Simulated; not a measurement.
# PbAu2: relaxation

The input file (plane waves):

```yaml
crystal:
  lattice:
    - [0.0, 3.477682, 3.477682]
    - [3.477682, 0.0, 3.477682]
    - [3.477682, 3.477682, 0.0]
  atoms:
    - { symbol: Pb, position: [0.0, 0.0, 0.0] }
    - { symbol: Au, position: [0.25, 0.25, 0.25] }
    - { symbol: Au, position: [0.75, 0.75, 0.75] }
  symmetry: { tolerance: 0.0003 }
kpoints:
  mp_grid: { grid: [6, 6, 6], shift: [0, 0, 0] }
magnetization:
  spin_polarized: false
scf:
  occupations: { method: methfessel_paxton, width: 0.0234 }
  lower_state_search: "off"
hamiltonian:
  pseudopotentials: { kind: paw }
  xc: pbe
basis:
  ecutwfc: 420
  fft_grid_basis: typed
relax:
  max_steps: 60
  cell: { p_target: 0.0 }
output:
  forces: true
  stress: true
  eigenvalues: true
  bader: true
  populations: true
  elf: true
  write_potential: true
  volumetric_format: npy
  dos:
    e_range: [-12, 8]
    de: 0.05
    projected: { site_lists: { Au: [Au], Pb: [Pb] } }
  write_density: true
checkpoint:
  read: saved_state
```

The command:

```bash
dft run input.yaml --threads 2 --pin off --max-ram 3584MiB --backend cpu --events-out ev --progress --plain --runs-dir out
```

Origin of the cell: a known structure type with other elements, at an estimated volume, so it need not be a known compound.

The saved state is a converged single point of the same cell.

Steps («new basis» is an SCF on plane waves selected anew at the same cell):

```tsv
step	ΔF (meV/atom)	max force component (eV/Å)	P (GPa)	volume (Å³)	SCF iterations	step was
1	0.0	0.000	-2.60	84.12	8	accepted
2	-14.1	0.000	0.65	78.40	8	accepted
3	-14.6	0.000	-0.14	79.48	7	accepted
4	-14.6	0.000	-0.01	79.29	6	accepted
5	-14.3	0.000	-0.01	79.29	7	new basis
```

Step 1, with forces in eV/Å:

```xyz
3
Lattice="0.000 3.478 3.478 3.478 0.000 3.478 3.478 3.478 0.000" Properties=species:S:1:pos:R:3:forces:R:3 pbc="T T T" step=1
Pb    0.000    0.000    0.000    0.000    0.000    0.000
Au    1.739    1.739    1.739    0.000    0.000    0.000
Au    5.217    5.217    5.217    0.000    0.000    0.000
```

Step 2, with forces in eV/Å:

```xyz
3
Lattice="0.000 3.397 3.397 3.397 0.000 3.397 3.397 3.397 0.000" Properties=species:S:1:pos:R:3:forces:R:3 pbc="T T T" step=2
Pb    0.000    0.000    0.000    0.000    0.000    0.000
Au    1.699    1.699    1.699    0.000    0.000    0.000
Au    5.096    5.096    5.096    0.000    0.000    0.000
```

Step 3, with forces in eV/Å:

```xyz
3
Lattice="0.000 3.412 3.412 3.412 0.000 3.412 3.412 3.412 0.000" Properties=species:S:1:pos:R:3:forces:R:3 pbc="T T T" step=3
Pb    0.000    0.000    0.000    0.000    0.000    0.000
Au    1.706    1.706    1.706    0.000    0.000    0.000
Au    5.119    5.119    5.119    0.000    0.000    0.000
```

Step 5, with forces in eV/Å:

```xyz
3
Lattice="0.000 3.410 3.410 3.410 0.000 3.410 3.410 3.410 0.000" Properties=species:S:1:pos:R:3:forces:R:3 pbc="T T T" step=5
Pb    0.000    0.000    0.000    0.000    0.000    0.000
Au    1.705    1.705    1.705    0.000    0.000    0.000
Au    5.115    5.115    5.115    0.000    0.000    0.000
```

```yaml
Free_energy_lowered_by: 14.3 meV/atom
Volume_change: -5.74 %
Final_pressure: -0.01 GPa
Relaxation_steps_listed: 5
Formation_energy_elements_under_the_same_functional_gases_as_molecules_uncorrected: 0.192 eV/atom
```

Caveats: no spin-orbit coupling, though heavy elements are present; the relaxation held the start's symmetry, so the end may be a saddle point.

Time: 12 s on 2 threads of Arm Neoverse V2, with other jobs on the host, peak memory 0.39 GiB, from a saved density.
